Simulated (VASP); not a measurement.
# SnGe7 (Amm2) in VASP: further runs, part 2 of 2

VASP 6.6.1. The steps go on from the part before.

**4. Relaxation of cell and atoms, PBEsol**

Contents of INCAR:

```
ALGO = Normal ; EDIFF = 1E-6
EDIFFG = -0.01 ; ENCUT = 600
GGA = PS ; IBRION = 2
ISIF = 3 ; ISMEAR = 0
KPAR = 4 ; LASPH = True
LCHARG = False ; LREAL = False
LWAVE = False ; NELM = 80
NSW = 90 ; PREC = Accurate
SIGMA = 0.03
```

Contents of KPOINTS:

```
k-points
0
Gamma
  6 6 6
```

Contents of POSCAR:

```
SnGe7
1.0
    0.0000000000      5.7589282000     -5.7589282000
    5.7589282000      5.7589282000      0.0000000000
    5.7589282000      0.0000000000     -5.7589282000
Sn Ge
2 14
Direct
    0.5000000000      0.0000000000      0.5000000000
    0.5000000000      0.5000000000      0.5000000000
    0.0000000000      0.0000000000      0.5000000000
    0.0000000000      0.5000000000      0.5000000000
    0.5000000000      0.0000000000      0.0000000000
    0.5000000000      0.5000000000      0.0000000000
    0.0000000000      0.0000000000      0.0000000000
    0.0000000000      0.5000000000      0.0000000000
    0.3750000000      0.3750000000      0.3750000000
    0.3750000000      0.8750000000      0.3750000000
    0.8750000000      0.3750000000      0.3750000000
    0.8750000000      0.8750000000      0.3750000000
    0.3750000000      0.3750000000      0.8750000000
    0.3750000000      0.8750000000      0.8750000000
    0.8750000000      0.3750000000      0.8750000000
    0.8750000000      0.8750000000      0.8750000000
```

Started as:

```bash
> cat potpaw_PBE.64/Sn_d/POTCAR potpaw_PBE.64/Ge_d/POTCAR > POTCAR
> mpirun -np 4 vasp_std > vasp.out
```

Run time: 1.6 h. Hardware: 4 MPI ranks of AMD EPYC 9R45 (Zen 5), shared host; peak memory 2.2 GiB.

The run converged. Its results:

```yaml
Free_energy: -77.0494 eV
Relaxed_volume: 24.28 Å³/atom
Relaxed_cell: a = 8.192 Å, b = 8.179 Å, c = 8.192 Å, α = 60.05°, β = 59.99°, γ = 60.05°
Space_group_after_relaxing_to_0.05_Å: Amm2 (No. 38)
Energy_gained_by_relaxing: 26.8 meV/atom
Ionic_steps: 10
Pressure_after_relaxing: 0.0 GPa
Largest_force_after_relaxing: 0.009 eV/Å
Band_gap_on_the_k_mesh: 0.01 eV
```

Forces in eV/Å, atoms in the order of the input:
```
Sn   0.000  0.000  0.009
Sn   0.000  0.000  0.009
Ge   0.001 -0.001 -0.008
Ge   0.001 -0.001 -0.008
Ge  -0.001  0.001 -0.008
Ge  -0.001  0.001 -0.008
Ge   0.000  0.000 -0.005
Ge   0.000  0.000 -0.005
Ge   0.000  0.000  0.002
Ge   0.000  0.000  0.002
Ge   0.000  0.000  0.005
Ge   0.000  0.000  0.005
Ge   0.000  0.000  0.005
Ge   0.000  0.000  0.005
Ge   0.000  0.000  0.001
Ge   0.000  0.000  0.001
```

Step by step:
```tsv
step	energy change (eV)	largest force (eV/Å)	pressure (GPa)	volume (Å³)
1	0.0000	1.5541	1.64	381.99
2	-0.3752	0.4296	-1.02	395.68
3	-0.3772	0.3497	-1.17	396.80
4	-0.4268	0.0586	0.02	388.13
5	-0.4269	0.0574	0.06	388.24
6	-0.4269	0.0551	0.03	388.49
7	-0.4280	0.0374	0.01	388.54
8	-0.4280	0.0336	-0.02	388.56
9	-0.4284	0.0119	0.00	388.41
10	-0.4284	0.0094	0.03	388.41
```

Final structure:
```cif
data_structure
_symmetry_space_group_name_H-M 'P 1'
_symmetry_Int_Tables_number 1
_cell_length_a 8.1922
_cell_length_b 8.1789
_cell_length_c 8.1922
_cell_angle_alpha 60.054
_cell_angle_beta 59.987
_cell_angle_gamma 60.054
_cell_volume 388.41
loop_
_atom_site_label
_atom_site_type_symbol
_atom_site_fract_x
_atom_site_fract_y
_atom_site_fract_z
_atom_site_occupancy
Sn1 Sn 0.50044 0.99956 0.50044 1
Sn2 Sn 0.50044 0.49956 0.50044 1
Ge1 Ge 0.00028 0.00012 0.49949 1
Ge2 Ge 0.00028 0.50012 0.49949 1
Ge3 Ge 0.49949 0.00012 0.00028 1
Ge4 Ge 0.49949 0.50012 0.00028 1
Ge5 Ge 0.00045 0.99955 0.00045 1
Ge6 Ge 0.00045 0.49955 0.00045 1
Ge7 Ge 0.36546 0.38454 0.36546 1
Ge8 Ge 0.36546 0.88454 0.36546 1
Ge9 Ge 0.88843 0.37076 0.37006 1
Ge10 Ge 0.88843 0.87076 0.37006 1
Ge11 Ge 0.37006 0.37076 0.88843 1
Ge12 Ge 0.37006 0.87076 0.88843 1
Ge13 Ge 0.87539 0.37461 0.87539 1
Ge14 Ge 0.87539 0.87461 0.87539 1
```

Levels at points of the mesh, in eV from the valence-band top:
| k point | band 109 | band 110 | band 111 | band 112 | band 113 | band 114 | band 115 | band 116 |
| --- | --- | --- | --- | --- | --- | --- | --- | --- |
| (0.00, 0.00, 0.00) | -1.08 | -0.62 | -0.18 | -0.14 | 0.06 | 0.08 | 0.16 | 0.17 |
| (0.50, 0.00, 0.00) | -1.01 | -0.99 | -0.62 | -0.49 | 0.17 | 0.74 | 1.12 | 1.15 |
| (0.00, 0.50, 0.00) | -0.77 | -0.77 | -0.77 | -0.77 | 0.43 | 0.43 | 1.26 | 1.26 |
| (0.50, 0.50, 0.00) | -1.42 | -1.42 | -1.28 | -1.28 | 0.93 | 0.93 | 1.75 | 1.75 |
| (0.50, 0.00, 0.50) | -1.61 | -1.60 | -1.21 | -1.02 | 0.89 | 0.98 | 1.56 | 1.58 |

Caveat: the PAW data sets were made with another functional, which shifts forces and pressure a little; spin-orbit coupling is left out, which moves the levels of the heavy elements.

**5. Relaxation of cell and atoms, PBEsol**

This run uses another cell than the first one, of 24.28 Å³/atom, 1.017 times its volume.

Edit INCAR of step 4 so:

```diff
@@ -1,3 +1,3 @@
-ALGO = Normal ; EDIFF = 1E-6
-EDIFFG = -0.01 ; ENCUT = 600
+ALGO = Normal ; EDIFF = 1E-7
+EDIFFG = -0.005 ; ENCUT = 600
 GGA = PS ; IBRION = 2
```

KPOINTS is that of step 4.

Contents of POSCAR:

```
SnGe7                                   
1.0
   -0.0041363324      5.7874699346     -5.7980780863
    5.7833336022      5.7833336022      0.0000000000
    5.7874699346     -0.0041363324     -5.7980780863
  Sn              Ge            
     2    14
Direct
     0.5004384031241583    0.9995615968758417    0.5004384031241583
     0.5004384031241583    0.4995615968758415    0.5004384031241583
     0.0002805082970529    0.0001169614282310    0.4994855688464850
     0.0002805082970529    0.5001169614282309    0.4994855688464850
     0.4994855688464850    0.0001169614282310    0.0002805082970529
     0.4994855688464850    0.5001169614282309    0.0002805082970529
     0.0004543418324590    0.9995456581675409    0.0004543418324590
     0.0004543418324590    0.4995456581675409    0.0004543418324590
     0.3654604161633666    0.3845395838366334    0.3654604161633666
     0.3654604161633666    0.8845395838366334    0.3654604161633666
     0.8884320611467549    0.3707559496859661    0.3700560394813130
     0.8884320611467549    0.8707559496859660    0.3700560394813130
     0.3700560394813130    0.3707559496859661    0.8884320611467549
     0.3700560394813130    0.8707559496859660    0.8884320611467549
     0.8753926611084102    0.3746073388915898    0.8753926611084102
     0.8753926611084102    0.8746073388915898    0.8753926611084102
```

Started as:

```bash
> cat potpaw_PBE.64/Sn_d/POTCAR potpaw_PBE.64/Ge_d/POTCAR > POTCAR
> mpirun -np 4 vasp_std > vasp.out
```

Wall time 76 min (4 MPI ranks of AMD EPYC 9R45 (Zen 5), shared host); peak memory 2.1 GiB.

Results (log left out):

- Free energy: -77.0502 eV
- Relaxed volume: 24.28 Å³/atom
- Relaxed cell: a = 8.194 Å, b = 8.175 Å, c = 8.194 Å, α = 60.07°, β = 60.00°, γ = 60.07°
- Space group after relaxing (to 0.05 Å): Amm2 (No. 38)
- Energy gained by relaxing: 0.0 meV/atom
- Ionic steps: 8
- Pressure after relaxing: 0.0 GPa
- Largest force after relaxing: 0.003 eV/Å
- Band gap on the k mesh: none (metal or under the smearing width)

Forces on the atoms (eV/Å):
```
Sn   0.000  0.000 -0.001
Sn   0.000  0.000 -0.001
Ge   0.002 -0.002  0.002
Ge   0.002 -0.002  0.002
Ge  -0.002  0.002  0.002
Ge  -0.002  0.002  0.002
Ge   0.000  0.000 -0.002
Ge   0.000  0.000 -0.002
Ge   0.000  0.000  0.003
Ge   0.000  0.000  0.003
Ge   0.001 -0.001 -0.001
Ge   0.001 -0.001 -0.001
Ge  -0.001  0.001 -0.001
Ge  -0.001  0.001 -0.001
Ge   0.000  0.000 -0.003
Ge   0.000  0.000 -0.003
```

Final structure:
```
Sn Ge
1.0
    -0.00633    5.78713   -5.80037
     5.78080    5.78080    0.00000
     5.78713   -0.00633   -5.80037
Sn Ge
2 14
Direct
  0.50037 0.99963 0.50037
  0.50037 0.49963 0.50037
  0.00035 0.00002 0.49960
  0.00035 0.50002 0.49960
  0.49960 0.00002 0.00035
  0.49960 0.50002 0.00035
  0.00054 0.99946 0.00054
  0.00054 0.49946 0.00054
  0.36538 0.38462 0.36538
  0.36538 0.88462 0.36538
  0.88833 0.37082 0.37004
  0.88833 0.87082 0.37004
  0.37004 0.37082 0.88833
  0.37004 0.87082 0.88833
  0.87539 0.37461 0.87539
  0.87539 0.87461 0.87539
```

Levels at points of the mesh, in eV from the Fermi level:
| k point | band 109 | band 110 | band 111 | band 112 | band 113 | band 114 | band 115 | band 116 |
| --- | --- | --- | --- | --- | --- | --- | --- | --- |
| (0.00, 0.00, 0.00) | -1.08 | -0.62 | -0.19 | -0.14 | 0.06 | 0.07 | 0.15 | 0.17 |
| (0.50, 0.00, 0.00) | -1.01 | -0.99 | -0.63 | -0.49 | 0.17 | 0.74 | 1.12 | 1.15 |
| (0.00, 0.50, 0.00) | -0.78 | -0.78 | -0.77 | -0.77 | 0.42 | 0.42 | 1.26 | 1.26 |
| (0.50, 0.50, 0.00) | -1.42 | -1.42 | -1.28 | -1.28 | 0.93 | 0.93 | 1.74 | 1.74 |
| (0.50, 0.00, 0.50) | -1.61 | -1.59 | -1.21 | -1.02 | 0.89 | 0.98 | 1.55 | 1.58 |

Caveat: the PAW data sets were made with another functional, which shifts forces and pressure a little.

**6. Relaxation of cell and atoms, PBEsol**

Contents of INCAR:

```
SYSTEM = SnGe7
PREC = Accurate
ENCUT = 600
EDIFF = 1E-6
ISMEAR = 0
SIGMA = 0.03
LREAL = .FALSE.
LASPH = .TRUE.
NELM = 80
ALGO = Normal
ISIF = 3
LWAVE = .FALSE.
LCHARG = .FALSE.
GGA = PS
IBRION = 2
NSW = 90
EDIFFG = -0.01
LUSENCCL = .FALSE.
```

Contents of KPOINTS:

```
regular mesh
0
G
  6 6 6
  0 0 0
```

Contents of POSCAR:

```
SnGe7
1.0
    0.0000000000      5.7589282000     -5.7589282000
    5.7589282000      5.7589282000      0.0000000000
    5.7589282000      0.0000000000     -5.7589282000
Sn Ge
2 14
Direct
    0.5000000000      0.0000000000      0.5000000000
    0.5000000000      0.5000000000      0.5000000000
    0.0000000000      0.0000000000      0.5000000000
    0.0000000000      0.5000000000      0.5000000000
    0.5000000000      0.0000000000      0.0000000000
    0.5000000000      0.5000000000      0.0000000000
    0.0000000000      0.0000000000      0.0000000000
    0.0000000000      0.5000000000      0.0000000000
    0.3750000000      0.3750000000      0.3750000000
    0.3750000000      0.8750000000      0.3750000000
    0.8750000000      0.3750000000      0.3750000000
    0.8750000000      0.8750000000      0.3750000000
    0.3750000000      0.3750000000      0.8750000000
    0.3750000000      0.8750000000      0.8750000000
    0.8750000000      0.3750000000      0.8750000000
    0.8750000000      0.8750000000      0.8750000000
```

Potentials or basis: VASP PAW PBE potentials, release 64 (Sn_d, Ge_d).

Started as:

```bash
> cat potpaw_PBE.64/Sn_d/POTCAR potpaw_PBE.64/Ge_d/POTCAR > POTCAR
> mpirun -np 1 vasp_std > vasp.out
```

Run time: 2.2 h. Hardware: 1 × NVIDIA H100 80GB with 1 thread of AMD EPYC 7R13 (Zen 3), shared host; peak memory 2.9 GiB.

It converged, with:

* Free energy: -77.0494 eV
* Relaxed volume: 24.28 Å³/atom
* Relaxed cell: a = 8.192 Å, b = 8.179 Å, c = 8.192 Å, α = 60.05°, β = 59.99°, γ = 60.05°
* Space group after relaxing (to 0.05 Å): Amm2 (No. 38)
* Energy gained by relaxing: 26.8 meV/atom
* Ionic steps: 10
* Pressure after relaxing: 0.0 GPa
* Largest force after relaxing: 0.009 eV/Å
* Band gap on the k mesh: 0.01 eV

Forces in eV/Å, atoms in the order of the input:
```
Sn   0.000  0.000  0.009
Sn   0.000  0.000  0.009
Ge   0.001 -0.001 -0.008
Ge   0.001 -0.001 -0.008
Ge  -0.001  0.001 -0.008
Ge  -0.001  0.001 -0.008
Ge   0.000  0.000 -0.005
Ge   0.000  0.000 -0.005
Ge   0.000  0.000  0.002
Ge   0.000  0.000  0.002
Ge   0.000  0.000  0.005
Ge   0.000  0.000  0.005
Ge   0.000  0.000  0.005
Ge   0.000  0.000  0.005
Ge   0.000  0.000  0.001
Ge   0.000  0.000  0.001
```

The path:
| step | energy change (eV) | largest force (eV/Å) | pressure (GPa) | volume (Å³) |
| --- | --- | --- | --- | --- |
| 1 | 0.0000 | 1.5541 | 1.64 | 381.99 |
| 2 | -0.3752 | 0.4296 | -1.02 | 395.68 |
| 3 | -0.3772 | 0.3497 | -1.17 | 396.80 |
| 4 | -0.4268 | 0.0586 | 0.02 | 388.13 |
| 5 | -0.4269 | 0.0574 | 0.06 | 388.24 |
| 6 | -0.4269 | 0.0551 | 0.03 | 388.49 |
| 7 | -0.4280 | 0.0374 | 0.01 | 388.54 |
| 8 | -0.4280 | 0.0336 | -0.02 | 388.56 |
| 9 | -0.4284 | 0.0119 | 0.00 | 388.41 |
| 10 | -0.4284 | 0.0094 | 0.03 | 388.41 |

Final structure:
```
Sn Ge
1.0
    -0.00414    5.78747   -5.79808
     5.78333    5.78333    0.00000
     5.78747   -0.00414   -5.79808
Sn Ge
2 14
Direct
  0.50044 0.99956 0.50044
  0.50044 0.49956 0.50044
  0.00028 0.00012 0.49949
  0.00028 0.50012 0.49949
  0.49949 0.00012 0.00028
  0.49949 0.50012 0.00028
  0.00045 0.99955 0.00045
  0.00045 0.49955 0.00045
  0.36546 0.38454 0.36546
  0.36546 0.88454 0.36546
  0.88843 0.37076 0.37006
  0.88843 0.87076 0.37006
  0.37006 0.37076 0.88843
  0.37006 0.87076 0.88843
  0.87539 0.37461 0.87539
  0.87539 0.87461 0.87539
```

Levels at points of the mesh, in eV from the valence-band top:
| k point | band 109 | band 110 | band 111 | band 112 | band 113 | band 114 | band 115 | band 116 |
| --- | --- | --- | --- | --- | --- | --- | --- | --- |
| (0.00, 0.00, 0.00) | -1.08 | -0.62 | -0.18 | -0.14 | 0.06 | 0.08 | 0.16 | 0.17 |
| (0.50, 0.00, 0.00) | -1.01 | -0.99 | -0.62 | -0.49 | 0.17 | 0.74 | 1.12 | 1.15 |
| (0.00, 0.50, 0.00) | -0.77 | -0.77 | -0.77 | -0.77 | 0.43 | 0.43 | 1.26 | 1.26 |
| (0.50, 0.50, 0.00) | -1.42 | -1.42 | -1.28 | -1.28 | 0.93 | 0.93 | 1.75 | 1.75 |
| (0.50, 0.00, 0.50) | -1.61 | -1.60 | -1.21 | -1.02 | 0.89 | 0.98 | 1.56 | 1.58 |

Caveat: the PAW data sets were made with another functional, which shifts forces and pressure a little; spin-orbit coupling is left out, which moves the levels of the heavy elements.
